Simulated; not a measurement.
This SnGe₅Te₆ structure is the end of a relaxation. The cell was found from a structure generator's guess, not taken from experiment.

The calculation used DFT PBE, scalar-relativistic, plane waves, PAW. Cutoff 420 eV, Γ-centred mesh, Gaussian smearing, no spin polarisation.

```cif
data_structure
_symmetry_space_group_name_H-M 'P 1'
_symmetry_Int_Tables_number 1
_cell_length_a 4.2925
_cell_length_b 4.2925
_cell_length_c 21.1020
_cell_angle_alpha 90.000
_cell_angle_beta 90.000
_cell_angle_gamma 120.000
_cell_volume 336.73
loop_
_atom_site_label
_atom_site_type_symbol
_atom_site_fract_x
_atom_site_fract_y
_atom_site_fract_z
_atom_site_occupancy
Sn1 Sn 0.00000 0.00000 0.50000 1
Ge1 Ge 0.33333 0.66667 0.83709 1
Ge2 Ge 0.66667 0.33333 0.67437 1
Ge3 Ge 0.33333 0.66667 0.32563 1
Ge4 Ge 0.66667 0.33333 0.16291 1
Ge5 Ge 0.00000 0.00000 0.00000 1
Te1 Te 0.00000 0.00000 0.75563 1
Te2 Te 0.33333 0.66667 0.59352 1
Te3 Te 0.66667 0.33333 0.40648 1
Te4 Te 0.00000 0.00000 0.24437 1
Te5 Te 0.33333 0.66667 0.08151 1
Te6 Te 0.66667 0.33333 0.91849 1
```

The zero of energy is the elements' standard structures at the same level; no fitted shifts are applied. The references include grey tin.

(1) Find its symmetry and describe it.

(2) What is its formation energy per atom?

(3) Is it a metal?

Answers

(1) P-3m1 (No. 164), with Sn and Ge ordered on rock salt sites. Conventional cell: a = 4.293 Å, c = 21.102 Å. Sn is surrounded by 6 Te at 3.17 Å; Ge on a site of symmetry 3m is surrounded by 6 Te at 3.02 Å; Ge on a second site of symmetry 3m is surrounded by 6 Te at 3.01 Å; Te on its first site is surrounded by 6 Ge at 3.01–3.02 Å; 3 more sites not described.

(2) −0.106 eV/atom. It lies below the elements, which doesn't yet make it stable against other compounds or structures.

(3) No, the gap on the 12×12×2 mesh is 0.24 eV.

The last run used a 12×12×2 mesh (in the run's order of axes) for its 12-atom cell and Gaussian smearing of 0.01 eV. Spin–orbit coupling, which can matter for Te, is left out. Kohn–Sham gaps at this level usually fall short of measured ones. The missing spin–orbit coupling can work the other way here. The reference form of Te is held partly by dispersion forces, which this level lacks. Small gaps are read on the mesh alone, and bands can cross between its points. Symmetry constrained the relaxation, so the result can be a saddle point.

Wall-clock times with 12 atoms in the input, where recorded: PBE single point, 31 s; PBE cell relaxation (2 runs), 3 to 13 min each. They ran on one thread of Intel Xeon at 2.5 GHz (Skylake/Cascade Lake). Launch command: `dft run input.yaml --threads 1 --pin off --max-ram 2560MiB --backend cpu --events-out ev --progress --plain --runs-dir out`. Each time covers all that its run computed. The hosts were shared, so the times are rough. The program was a development build.
